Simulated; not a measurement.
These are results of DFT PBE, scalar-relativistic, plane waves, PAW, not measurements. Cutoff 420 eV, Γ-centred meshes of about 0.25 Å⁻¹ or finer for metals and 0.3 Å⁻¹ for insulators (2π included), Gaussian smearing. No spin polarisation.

These are static total energies at zero pressure.

Compare these two cells of Nb2SnB2O, each relaxed at this level.

1.

```
Nb Sn B O
1.0
    -2.19135    2.19135    4.88433
     2.19135   -2.19135    4.88433
     2.19135    2.19135   -4.88433
Nb Sn B O
2 1 2 1
Direct
  0.70137 0.70137 0.00000
  0.29863 0.29863 0.00000
  0.00000 0.00000 0.00000
  0.75000 0.25000 0.50000
  0.25000 0.75000 0.50000
  0.50000 0.50000 0.00000
```

2.

```
Nb Sn B O
1.0
     3.08885   -4.68774    0.00000
     3.08885    4.68774    0.00000
     0.00000    0.00000    3.25012
Nb Sn B O
2 1 2 1
Direct
  0.29873 0.70127 0.00000
  0.70127 0.29873 0.00000
  0.00000 0.00000 0.50000
  0.00000 0.50000 0.50000
  0.50000 0.00000 0.50000
  0.50000 0.50000 0.00000
```

Task: Which form is favoured at zero pressure, and by what margin per atom?

Result: They are level within the accuracy (2 meV/atom apart, with cell 1 the lower in these runs). Cell 1 has space group I4/mmm (No. 139), 15.6 Å³/atom and no gap on its mesh; cell 2 has space group Cmmm (No. 65), 15.7 Å³/atom and no gap. Counting B, Nb or Sn atoms around O (for each partner element, those within 1.25 times its shortest distance or 1.15 times the sum of covalent radii, where it is the nearest in units of that sum or under 1.3), cell 1 and cell 2 both have O 2. Both come from trial cells of a structure search, whose lowest cell (Cmcm, 15.0 Å³/atom) lies 32 meV/atom below the lower of the two.

For metals, differences of a few meV/atom aren't resolved. With atoms moved at random, cell 1 (by 32 meV/atom) fell into a lower structure. Cell 2 had no clear such test and can be a saddle point. Some types were kept out of the candidates beforehand, so the set may lack a known form.

Wall time of the runs, where recorded: PBE cell relaxation (3 runs, 6 to 12 atoms), 73 s to 5.1 min each on one thread; PBE phonon run, 19 min on 3 threads. They ran on Arm Neoverse V1. Launch command of the longest: `dft run input.yaml --threads 3 --pin off --max-ram 7680MiB --backend cpu --events-out ev --progress --plain --runs-dir out`. This isn't a like-for-like benchmark. The hosts were shared, and the program was a development build.
